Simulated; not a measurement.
# armchair GaN nanoribbon (N = 4, H edges): bands under strain, part 2 of 3

What gap, if any, does the armchair GaN nanoribbon (N = 4, H edges) have, and how does it change under strain?

DFT PBE, plane waves, PAW; relaxation of a wire's period (the session's first sound run).

So far. Step 2 (Relaxing the period): The cell's length comes to 5.580 Å with spin left out.

### 3. The wire at its relaxed period

This step: DFT PBE, plane waves, PAW; bands of a perfect wire.

At the relaxed period the bands are computed along the axis; those that cross an energy going forward count the channels that a perfect wire would open there.

The input, input.yaml:

```yaml
crystal:
  lattice:
    - [14.456, 0.0, 0.0]
    - [0.0, 7.0, 0.0]
    - [0.0, 0.0, 5.579502038]
  atoms:
    - { symbol: Ga, position: [0.331254085, 0.5, 0.998669012] }
    - { symbol: Ga, position: [0.554163347, 0.5, 0.006693403] }
    - { symbol: "N", position: [0.338946706, 0.5, 0.326800705] }
    - { symbol: "N", position: [0.556651049, 0.5, 0.338852587] }
    - { symbol: H, position: [0.76293157, 0.5, 0.363446201] }
    - { symbol: H, position: [0.278276534, 0.5, 0.419592145] }
    - { symbol: Ga, position: [0.445869769, 0.5, 0.506693403] }
    - { symbol: Ga, position: [0.668779032, 0.5, 0.498669012] }
    - { symbol: "N", position: [0.443382067, 0.5, 0.838852587] }
    - { symbol: "N", position: [0.66108641, 0.5, 0.826800705] }
    - { symbol: H, position: [0.237101546, 0.5, 0.863446201] }
    - { symbol: H, position: [0.721756582, 0.5, 0.919592145] }
kpoints:
  mp_grid: { grid: [1, 1, 15] }
  band_path: { path: ["Γ", Z], npoints: 90 }
scf:
  occupations: { method: fermi_dirac, width: 0.05 }
hamiltonian:
  xc: pbe
output:
  dos: { e_range: [-5, 4] }
  write_potential: true
  write_density: true
  volumetric_format: npy
```

Launch:

```bash
$ dft run input.yaml --threads 8 --pin off --max-ram 16384MiB --backend cpu --events-out ev --progress --plain --runs-dir out
```

Numbers of over 12 decimals in the logs are rounded to 6 here.

Output:

```text
[...]
Crystal: 12 atoms, lattice volume = 564.601 Å³
Basis set: ecut = 420 eV, 11029 PW (Γ)
Bands: 50, of which v1, the nominal top of the filled ones, is band 38 counted from 1 (37 counted from 0)
Symmetry: 4 space group operations
[...]
k-points: 8 of 15 (time reversal used)
[...]
SCF iter   1: F=—  HF=-16732.147074 eV  |F-HF|=—  |Δ(HF+E_count)|=         —  Δρ=1.84e-3  dr2=1.36e-2  ethr=1.77e-3  ⟨swp⟩=7.2  Hψ=1839  notcnv=0  defer=4
[...]
SCF iter   8: F=-16732.158961 eV  HF=-16732.158961 eV  |F-HF|=2.09e-8  |Δ(HF+E_count)|=   8.53e-8  Δρ=1.35e-6  dr2=7.28e-9  ethr=1.32e-10  ⟨swp⟩=12.4  Hψ=1650  notcnv=0
SCF 1 converged in 8 iterations: F = -16732.158961 eV  dr2 = 7.28e-9
[...]
NSCF: frozen V_eff on 91 k-points
WARN: The output density's exchange-correlation potential varies sharply where the density is thin. Do not read a vacuum level from v_tot or v_xc, or from such a field of the output density. On a cell that repeats whose density bears no net charge and no dipole along the vacuum's axis use v_es (v_loc + v_h of the components); under efield.dipole_correction with no amplitude use v_es + v_field, which holds any externa [...]
SCF converged after 8 iterations
Free energy (F): -16732.158961 eV
[...]
Internal energy: -16732.158961 eV  (E = F + TS)
E sigma→0 (E₀):  -16732.158961 eV
Fermi energy:    -1.296913 eV
[...]
--- Band table (eV; the first three rows and the last of 8) ---
  k-point 0: bands = [... 34 lower, -3.8691, -3.7884, -2.9893, -2.9265, 0.3045, 1.5430, 1.7622, 1.8289, ... 8 higher]
  k-point 1: bands = [... 34 lower, -3.8701, -3.8139, -3.0202, -2.9359, 0.3257, 1.5377, 1.7718, 1.8479, ... 8 higher]
  k-point 2: bands = [... 34 lower, -3.8927, -3.8396, -3.1093, -2.9641, 0.3908, 1.5244, 1.7942, 1.8685, ... 8 higher]
  k-point 7: bands = [... 34 lower, -4.2317, -4.0358, -3.4416, -3.3412, 1.3367, 1.5250, 1.5862, 1.6468, ... 8 higher]
```

The job ended after 27 s (8 threads of Intel Xeon at 2.50GHz (Skylake/Cascade Lake), shared host; peak memory 2.5 GiB).

Reading the cycles: dr2 is the Hartree energy of the density residual (eV), the measure of convergence; HF is the Harris–Foulkes estimate of the energy, which meets the free energy F at convergence.

Numbers from this step:

- band gap: 3.231 eV

The electronic bands at the labelled points (eV, zero at the Fermi level):

```
  point  band 35  band 36  band 37  band 38  band 39  band 40  band 41  band 42
      Γ    -2.57    -2.49    -1.69    -1.63     1.60     2.84     3.06     3.13
halfway    -2.77    -2.45    -2.08    -1.76     1.92     2.80     3.04     3.11
      Z    -2.84    -2.84    -2.09    -2.09     2.74     2.74     2.91     2.91
```

The gap is 3.23 eV, with spin left out.

On this path the gap is direct, 3.23 eV, with the valence top at Γ and the conduction bottom at Γ.

### 4. At a strained period, period over the relaxed period 0.96, k-mesh 1×1×12

This step: DFT PBE, plane waves, PAW; relaxation at a fixed period.

The period is set to 0.96 times the relaxed one and the atoms relax within it: strain changes bond lengths and angles, which shifts the bands against each other. Against the first PBE run of this kind, the mesh along the wire has 12 points against 15.

The cell differs from the one that the last finished run ended in (c 5.580 → 5.356 Å).

Changes to input.yaml since step 3:

```diff
@@ -4,3 +4,3 @@
     - [0.0, 7.0, 0.0]
-    - [0.0, 0.0, 5.579502038]
+    - [0.0, 0.0, 5.3563219565]
   atoms:
@@ -19,3 +19,3 @@
 kpoints:
-  mp_grid: { grid: [1, 1, 15] }
+  mp_grid: { grid: [1, 1, 12] }
   band_path: { path: ["Γ", Z], npoints: 90 }
@@ -25,6 +25,6 @@
   xc: pbe
+relax:
+  max_steps: 40
+  f_tol: 0.02
 output:
-  dos: { e_range: [-5, 4] }
-  write_potential: true
-  write_density: true
-  volumetric_format: npy
+  stress: true
```

Output:

```text
Warning: output.stress: scf.convergence.dr2_threshold = 1e-7 eV (the SCF's general default) is looser than the 1.2e-9 eV advised for a printed stress (1e-10 eV for each atom of the cell: 12). What an SCF threshold leaves in a stress goes as its square root, and in the free energy as the threshold itself, and one threshold admits the most on a small cell: [figures from the program's tests cut] Every solve of this run  [...]
[...]
Crystal: 12 atoms, lattice volume = 542.017 Å³
Basis set: ecut = 420 eV, 10583 PW (Γ), exchange–correlation on 200×96×72 points (8 copies of the dense FFT grid, shifted against one another)
Bands: 50, of which v1, the nominal top of the filled ones, is band 38 counted from 1 (37 counted from 0)
Symmetry: 4 space group operations
[...]
k-points: 7 of 12 (time reversal used)
[...]
SCF iter   1: F=—  HF=-16731.819745 eV  |F-HF|=—  |Δ(HF+E_count)|=         —  Δρ=1.83e-3  dr2=1.27e-2  ethr=1.77e-3  ⟨swp⟩=7.7  Hψ=1642  notcnv=0  defer=4
[...]
SCF iter   6: F=-16731.834000 eV  HF=-16731.834001 eV  |F-HF|=1.25e-6  |Δ(HF+E_count)|=   2.70e-6  Δρ=2.27e-5  dr2=2.86e-6  ethr=1.32e-8  ⟨swp⟩=3.0  Hψ=1283  notcnv=0
SCF 1 converged in 6 iterations: F = -16731.834000 eV  dr2 = 2.86e-6
[...]
relax step   1: F+E_penalty+E_count = -16731.83399966 eV  Δ(F+E_penalty+E_count) = +0.000e0 eV  max|allowed force component| = 1.280e0 eV/Å  Δτ_max = 0.0000 Å  (6 SCF iters, dr2 threshold 1.00e-5 eV, accepted)
[...]
SCF iter   5: F=-16731.970917 eV  HF=-16731.970953 eV  |F-HF|=3.61e-5  |Δ(HF+E_count)|=   1.48e-5  Δρ=8.48e-5  dr2=4.36e-5  ethr=1.32e-7  ⟨swp⟩=3.0  Hψ=1263  notcnv=0
SCF 2 converged in 5 iterations: F = -16731.970917 eV  dr2 = 4.36e-5
relax step   2: F+E_penalty+E_count = -16731.97091668 eV  Δ(F+E_penalty+E_count) = -1.369e-1 eV  max|allowed force component| = 6.331e-1 eV/Å  Δτ_max = 0.0599 Å  (5 SCF iters, dr2 threshold 1.00e-4 eV, accepted)
SCF iter   1: F=—  HF=-16732.034578 eV  |F-HF|=—  |Δ(HF+E_count)|=         —  Δρ=3.60e-3  dr2=4.44e-2  ethr=6.80e-4  ⟨swp⟩=4.0  Hψ=903  notcnv=0  defer=38
[...]
SCF iter   5: F=-16732.023794 eV  HF=-16732.023814 eV  |F-HF|=2.01e-5  |Δ(HF+E_count)|=   1.85e-5  Δρ=5.93e-5  dr2=1.95e-5  ethr=3.30e-8  ⟨swp⟩=5.0  Hψ=1229  notcnv=0
SCF 3 converged in 5 iterations: F = -16732.023794 eV  dr2 = 1.95e-5
relax step   3: F+E_penalty+E_count = -16732.02379412 eV  Δ(F+E_penalty+E_count) = -5.288e-2 eV  max|allowed force component| = 1.304e-1 eV/Å  Δτ_max = 0.0501 Å  (5 SCF iters, dr2 threshold 2.50e-5 eV, accepted)
[...]
relax step   4: F+E_penalty+E_count = -16732.02443723 eV  Δ(F+E_penalty+E_count) = -6.431e-4 eV  max|allowed force component| = 1.027e-1 eV/Å  Δτ_max = 0.0168 Å  (5 SCF iters, dr2 threshold 1.06e-6 eV, accepted)
[...]
relax step   5: F+E_penalty+E_count = -16732.02552846 eV  Δ(F+E_penalty+E_count) = -1.091e-3 eV  max|allowed force component| = 1.436e-2 eV/Å  Δτ_max = 0.0079 Å  (5 SCF iters, dr2 threshold 6.60e-7 eV, accepted)
[...]
SCF iter   3: F=-16732.025529 eV  HF=-16732.025529 eV  |F-HF|=1.04e-8  |Δ(HF+E_count)|=   1.98e-8  Δρ=1.91e-6  dr2=1.40e-8  ethr=1.32e-10  ⟨swp⟩=5.0  Hψ=1163  notcnv=0
SCF 6 converged in 3 iterations: F = -16732.025529 eV  dr2 = 1.40e-8
relax step   6: F+E_penalty+E_count = -16732.02552865 eV  Δ(F+E_penalty+E_count) = -1.905e-7 eV  max|allowed force component| = 1.437e-2 eV/Å  Δτ_max = 0.0000 Å  (3 SCF iters, accepted)
[...]
the band table was solved once a step of the walk had ended and its energy, with any forces and stress, was formed, with the checks that follow a solve (1901 applications of the Hamiltonian). They found nothing against the state; the energy, forces and stress were not computed again (output.eigenvalues in the input reference)
[...]
SCF converged after 3 iterations
Free energy (F): -16732.025529 eV
[...]
Internal energy: -16732.025529 eV  (E = F + TS)
E sigma→0 (E₀):  -16732.025529 eV
Fermi energy:    -1.118788 eV
[...]
--- Forces (eV/Å), atoms counted from 1 ---
  atom   1  Ga    -0.00720294     0.00000000    -0.00376629
  atom   2  Ga     0.00407222     0.00000000    -0.00283964
  atom   3  N      0.01275811     0.00000000    -0.00026924
  atom   4  N     -0.01436844     0.00000000     0.00502331
  atom   5  H      0.00235316     0.00000000    -0.00072436
  atom   6  H     -0.00256000     0.00000000     0.00259168
  atom   7  Ga    -0.00407222     0.00000000    -0.00283964
  atom   8  Ga     0.00720294     0.00000000    -0.00376629
  atom   9  N      0.01436844     0.00000000     0.00502331
  atom  10  N     -0.01275811     0.00000000    -0.00026924
  atom  11  H     -0.00235316     0.00000000    -0.00072436
  atom  12  H      0.00256000     0.00000000     0.00259168
  max |Σ_I F_I| component: 3.09e-5 eV/Å
--- Stress (GPa, compression-positive) ---
       -0.003766       0.000000       0.000000
        0.000000       0.166433       0.000000
        0.000000       0.000000       1.894455
  P = ⅓ Tr σ = 0.6857 GPa (6.857 kbar)
--- Band table (eV; the first three rows and the last of 7) ---
  k-point 0: bands = [... 34 lower, -3.8390, -3.4684, -2.8249, -2.7970, 0.5366, 1.6729, 1.9129, 1.9990, ... 8 higher]
  k-point 1: bands = [... 34 lower, -3.8209, -3.4947, -2.8474, -2.8386, 0.5643, 1.6583, 1.9457, 1.9982, ... 8 higher]
  k-point 2: bands = [... 34 lower, -3.7676, -3.5904, -2.9902, -2.8802, 0.6543, 1.6235, 1.9874, 2.0054, ... 8 higher]
  k-point 6: bands = [... 34 lower, -4.0177, -4.0177, -3.2992, -3.2992, 1.6197, 1.6197, 1.6783, 1.6783, ... 8 higher]
--- Relaxed structure (6 steps of the walk, 6 accepted, 0 SCFs on fresh bases) ---
  F+E_penalty+E_count = -16732.02552865 eV   max|allowed force component| = 1.437e-2 eV/Å
  atoms:
    - { symbol: Ga, position: [0.326904, 0.500000, 0.993364] }
    - { symbol: Ga, position: [0.554729, 0.500000, 0.00162528] }
    - { symbol: N, position: [0.334849, 0.500000, 0.332191] }
    - { symbol: N, position: [0.558345, 0.500000, 0.343601] }
    - { symbol: H, position: [0.765380, 0.500000, 0.345034] }
    - { symbol: H, position: [0.276462, 0.500000, 0.438238] }
    - { symbol: Ga, position: [0.445304, 0.500000, 0.501625] }
    - { symbol: Ga, position: [0.673129, 0.500000, 0.493364] }
    - { symbol: N, position: [0.441688, 0.500000, 0.843601] }
    - { symbol: N, position: [0.665184, 0.500000, 0.832191] }
    - { symbol: H, position: [0.234653, 0.500000, 0.845034] }
    - { symbol: H, position: [0.723571, 0.500000, 0.938238] }
```

The job ended after 38 s (8 threads; peak memory 2.4 GiB; 4.4 min of CPU time).

The steps of the relaxation:

```csv
step,energy less that of the first step (eV),largest force component (eV/Å)
1,0.0000,1.2800
2,-0.1369,0.6331
3,-0.1898,0.1304
4,-0.1904,0.1027
5,-0.1915,0.0144
6,-0.1915,0.0144
```

The run keeps the 4 symmetry operations that it works with, so distortions that break them were not tested.

The atoms that moved most (Å):

```csv
atom,dx,dy,dz,length
H5,0.035,0.000,-0.099,0.105
H11,-0.035,0.000,-0.099,0.105
H12,0.026,0.000,0.100,0.103
H6,-0.026,0.000,0.100,0.103
Ga1,-0.063,0.000,-0.028,0.069
Ga8,0.063,0.000,-0.028,0.069
N10,0.059,0.000,0.029,0.066
N3,-0.059,0.000,0.029,0.066
```

Final coordinates:

```cif
data_structure
_symmetry_space_group_name_H-M 'P 1'
_symmetry_Int_Tables_number 1
_cell_length_a 14.4560
_cell_length_b 7.0000
_cell_length_c 5.3563
_cell_angle_alpha 90.000
_cell_angle_beta 90.000
_cell_angle_gamma 90.000
_cell_volume 542.02
loop_
_atom_site_label
_atom_site_type_symbol
_atom_site_fract_x
_atom_site_fract_y
_atom_site_fract_z
_atom_site_occupancy
Ga1 Ga 0.32690 0.50000 0.99336 1
Ga2 Ga 0.55473 0.50000 0.00163 1
N3 N 0.33485 0.50000 0.33219 1
N4 N 0.55835 0.50000 0.34360 1
H5 H 0.76538 0.50000 0.34503 1
H6 H 0.27646 0.50000 0.43824 1
Ga7 Ga 0.44530 0.50000 0.50163 1
Ga8 Ga 0.67313 0.50000 0.49336 1
N9 N 0.44169 0.50000 0.84360 1
N10 N 0.66518 0.50000 0.83219 1
H11 H 0.23465 0.50000 0.84503 1
H12 H 0.72357 0.50000 0.93824 1
```

This step gave:

```
band gap : 3.334 eV
```

The electronic bands at the labelled points (eV, zero at the Fermi level):

| point | band 35 | band 36 | band 37 | band 38 | band 39 | band 40 | band 41 | band 42 |
| --- | --- | --- | --- | --- | --- | --- | --- | --- |
| Γ | -2.72 | -2.35 | -1.71 | -1.68 | 1.66 | 2.79 | 3.03 | 3.12 |
| halfway | -2.67 | -2.56 | -2.08 | -1.83 | 1.94 | 2.71 | 3.05 | 3.07 |
| Z | -2.90 | -2.90 | -2.18 | -2.18 | 2.74 | 2.74 | 2.80 | 2.80 |

The gap is 3.33 eV, against 3.23 eV under PBE at the relaxed period.

### 5. Strain along the wire, period over the relaxed period 0.98, k-mesh 1×1×11

The period is set to 0.98 times the relaxed one and the atoms relax within it: strain changes bond lengths and angles, which shifts the bands against each other. Against the first PBE run of this kind, the mesh along the wire has 11 points against 15.

The cell differs from the one that the last finished run ended in (c 5.356 → 5.468 Å).

Changes to input.yaml since step 4:

```diff
@@ -4,3 +4,3 @@
     - [0.0, 7.0, 0.0]
-    - [0.0, 0.0, 5.3563219565]
+    - [0.0, 0.0, 5.4679119973]
   atoms:
@@ -19,3 +19,3 @@
 kpoints:
-  mp_grid: { grid: [1, 1, 12] }
+  mp_grid: { grid: [1, 1, 11] }
   band_path: { path: ["Γ", Z], npoints: 90 }
```

Output:

```text
[...]
Crystal: 12 atoms, lattice volume = 553.309 Å³
Basis set: ecut = 420 eV, 10833 PW (Γ), exchange–correlation on 200×96×80 points (8 copies of the dense FFT grid, shifted against one another)
Bands: 50, of which v1, the nominal top of the filled ones, is band 38 counted from 1 (37 counted from 0)
Symmetry: 4 space group operations
[...]
- { symbol: N, position: [0.557484, 0.5, 0.341070] }
    - { symbol: H, position: [0.764073, 0.5, 0.354180] }
    - { symbol: H, position: [0.277370, 0.5, 0.428837] }
    - { symbol: Ga, position: [0.445619, 0.5, 0.504385] }
    - { symbol: Ga, position: [0.670931, 0.5, 0.496118] }
    - { symbol: N, position: [0.442549, 0.5, 0.841070] }
    - { symbol: N, position: [0.663120, 0.5, 0.829463] }
    - { symbol: H, position: [0.235960, 0.5, 0.854180] }
    - { symbol: H, position: [0.722663, 0.5, 0.928837] }
[key lines of the parts left out:]
SCF converged after 5 iterations
Free energy (F): -16732.125166 eV
Fermi energy:    -1.207759 eV
P = ⅓ Tr σ = 0.3701 GPa (3.701 kbar)
```

Run time: 36 s. Hardware: 8 threads; peak memory 2.5 GiB.

The steps of the relaxation:

```csv
step,energy less that of the first step (eV),largest force component (eV/Å)
1,0.0000,0.5622
2,-0.0314,0.2817
3,-0.0428,0.0572
4,-0.0429,0.0369
5,-0.0431,0.0076
```

The run keeps the 4 symmetry operations that it works with, so distortions that break them were not tested.

The atoms that moved most (Å):

```csv
atom,dx,dy,dz,length
H5,0.017,0.000,-0.051,0.053
H11,-0.017,0.000,-0.051,0.053
H12,0.013,0.000,0.051,0.052
H6,-0.013,0.000,0.051,0.052
Ga1,-0.031,0.000,-0.014,0.034
Ga8,0.031,0.000,-0.014,0.034
N10,0.029,0.000,0.015,0.033
N3,-0.029,0.000,0.015,0.033
```

Final coordinates:

```xyz
12
Lattice="14.4560 0.0000 0.0000 0.0000 7.0000 0.0000 0.0000 0.0000 5.4679" Properties=species:S:1:pos:R:3
Ga    4.7575    3.5000    5.4467
Ga    8.0146    3.5000    0.0240
N     4.8704    3.5000    1.8015
N     8.0590    3.5000    1.8649
H    11.0454    3.5000    1.9366
H     4.0097    3.5000    2.3448
Ga    6.4419    3.5000    2.7579
Ga    9.6990    3.5000    2.7127
N     6.3975    3.5000    4.5989
N     9.5861    3.5000    4.5354
H     3.4110    3.5000    4.6706
H    10.4468    3.5000    5.0788
```

The electronic bands at the labelled points (eV, zero at the Fermi level):

```
  point  band 35  band 36  band 37  band 38  band 39  band 40  band 41  band 42
      Γ    -2.65    -2.42    -1.69    -1.67     1.64     2.81     3.08     3.09
halfway    -2.77    -2.51    -2.08    -1.80     1.93     2.76     3.05     3.09
      Z    -2.87    -2.87    -2.14    -2.14     2.74     2.74     2.86     2.86
```

The gap is 3.31 eV, against 3.23 eV under PBE at the relaxed period.

### 6. Strain along the wire, period over the relaxed period 1.02, k-mesh 1×1×11

The period is set to 1.02 times the relaxed one and the atoms relax within it: strain changes bond lengths and angles, which shifts the bands against each other. Against the first PBE run of this kind, the mesh along the wire has 11 points against 15.

The cell differs from the one that the last finished run ended in (c 5.468 → 5.691 Å).

Changes to input.yaml since step 5:

```diff
@@ -4,3 +4,3 @@
     - [0.0, 7.0, 0.0]
-    - [0.0, 0.0, 5.4679119973]
+    - [0.0, 0.0, 5.6910920788]
   atoms:
```

Output:

```text
[...]
Crystal: 12 atoms, lattice volume = 575.893 Å³
Basis set: ecut = 420 eV, 11261 PW (Γ), exchange–correlation on 200×96×80 points (8 copies of the dense FFT grid, shifted against one another)
Bands: 50, of which v1, the nominal top of the filled ones, is band 38 counted from 1 (37 counted from 0)
Symmetry: 4 space group operations
[...]
- { symbol: N, position: [0.556055, 0.5, 0.336144] }
    - { symbol: H, position: [0.762132, 0.5, 0.373917] }
    - { symbol: H, position: [0.279434, 0.5, 0.410898] }
    - { symbol: Ga, position: [0.446255, 0.5, 0.508323] }
    - { symbol: Ga, position: [0.666713, 0.5, 0.500828] }
    - { symbol: N, position: [0.443978, 0.5, 0.836144] }
    - { symbol: N, position: [0.658979, 0.5, 0.823945] }
    - { symbol: H, position: [0.237901, 0.5, 0.873917] }
    - { symbol: H, position: [0.720599, 0.5, 0.910898] }
[key lines of the parts left out:]
SCF converged after 5 iterations
Free energy (F): -16732.127309 eV
Fermi energy:    -1.391016 eV
P = ⅓ Tr σ = -0.2461 GPa (-2.461 kbar)
```

Wall time 35 s (8 threads); peak memory 2.6 GiB.

Step by step:

```
step  energy less that of the first step (eV)  largest force component (eV/Å)
   1                                   0.0000                          0.4194
   2                                  -0.0282                          0.2146
   3                                  -0.0374                          0.0377
   4                                  -0.0376                          0.0097
```

Forces are held to the 4 operations that the run works with; a distortion that breaks them can't arise in this run.

The atoms that moved most (Å):

```
atom      dx     dy      dz  length
 H11   0.012  0.000   0.060   0.061
  H5  -0.012  0.000   0.060   0.061
  H6   0.017  0.000  -0.049   0.052
 H12  -0.017  0.000  -0.049   0.052
  N3   0.030  0.000  -0.016   0.035
 N10  -0.030  0.000  -0.016   0.035
 Ga8  -0.030  0.000   0.012   0.032
 Ga1   0.030  0.000   0.012   0.032
```

Final coordinates:

```cif
data_structure
_symmetry_space_group_name_H-M 'P 1'
_symmetry_Int_Tables_number 1
_cell_length_a 14.4560
_cell_length_b 7.0000
_cell_length_c 5.6911
_cell_angle_alpha 90.000
_cell_angle_beta 90.000
_cell_angle_gamma 90.000
_cell_volume 575.89
loop_
_atom_site_label
_atom_site_type_symbol
_atom_site_fract_x
_atom_site_fract_y
_atom_site_fract_z
_atom_site_occupancy
Ga1 Ga 0.33332 0.50000 0.00083 1
Ga2 Ga 0.55378 0.50000 0.00832 1
N3 N 0.34105 0.50000 0.32395 1
N4 N 0.55605 0.50000 0.33614 1
H5 H 0.76213 0.50000 0.37392 1
H6 H 0.27943 0.50000 0.41090 1
Ga7 Ga 0.44625 0.50000 0.50832 1
Ga8 Ga 0.66671 0.50000 0.50083 1
N9 N 0.44398 0.50000 0.83614 1
N10 N 0.65898 0.50000 0.82395 1
H11 H 0.23790 0.50000 0.87392 1
H12 H 0.72060 0.50000 0.91090 1
```

The electronic bands at the labelled points (eV, zero at the Fermi level):

```
  point  band 35  band 36  band 37  band 38  band 39  band 40  band 41  band 42
      Γ    -2.51    -2.48    -1.69    -1.58     1.55     2.87     3.02     3.18
halfway    -2.67    -2.38    -2.06    -1.71     1.89     2.85     3.03     3.13
      Z    -2.80    -2.80    -2.04    -2.04     2.74     2.74     2.97     2.97
```

The gap is 3.13 eV, against 3.23 eV under PBE at the relaxed period.

[end of part 2 of 3]

[Logs are printed without paths, hosts, clocks, repeated set-up lines and the standing remarks that a program may print on its own settings, such as how far it seeks lower states.]

[Hosts, paths, dates, database ids (printed as entryN), source tags and the programs' standing remarks are cut or masked in the printed files.]
